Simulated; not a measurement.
Level of theory: DFT PBE, scalar-relativistic, plane waves, PAW. All cells share a 420 eV cutoff and Γ-centred k meshes spaced at most about 0.3 Å⁻¹ (about 0.25 or finer for metals, 2π included). No spin polarisation.

These are static total energies at zero pressure.

Two forms of Sr3Bi were relaxed alike.

A.

```
Sr Bi
1.0
     5.45590    0.00000    0.00000
     0.00000    5.45590    0.00000
     0.00000    0.00000    5.45590
Sr Bi
3 1
Cartesian
  0.0000 2.7280 2.7280
  2.7280 0.0000 2.7280
  2.7280 2.7280 0.0000
  0.0000 0.0000 0.0000
```

B.

```
Sr Bi
1.0
     7.78209    0.00000    0.00000
    -3.89105    6.73949    0.00000
     0.00000    0.00000    6.26305
Sr Bi
6 2
Cartesian
  2.0007 1.1551 4.6973
  5.7814 1.1551 4.6973
  3.8910 4.4293 4.6973
  1.8904 5.5844 1.5658
  -1.8904 5.5844 1.5658
  0.0000 2.3102 1.5658
  3.8910 2.2465 1.5658
  0.0000 4.4930 4.6973
```

**Question.** Which is lower in energy, and by how much?

**Answer.** A is lower, by 16 meV/atom. A has the Cu3Au (L1_2) type, space group Pm-3m (No. 221), 40.6 Å³/atom and no gap on its mesh; B has the Ni3Sn (D0_19) type, space group P6_3/mmc (No. 194), 41.1 Å³/atom and no gap. Counting all near atoms (those within 1.25 times the shortest distance at each site), A and B both have Sr 12, Bi 12. Origin: A, invented; B, reached from a Materials Project cell.

For metals, differences of a few meV/atom aren't resolved. Spin–orbit coupling, which can matter for Bi, is left out. Cells relaxed within their symmetry can be saddle points.
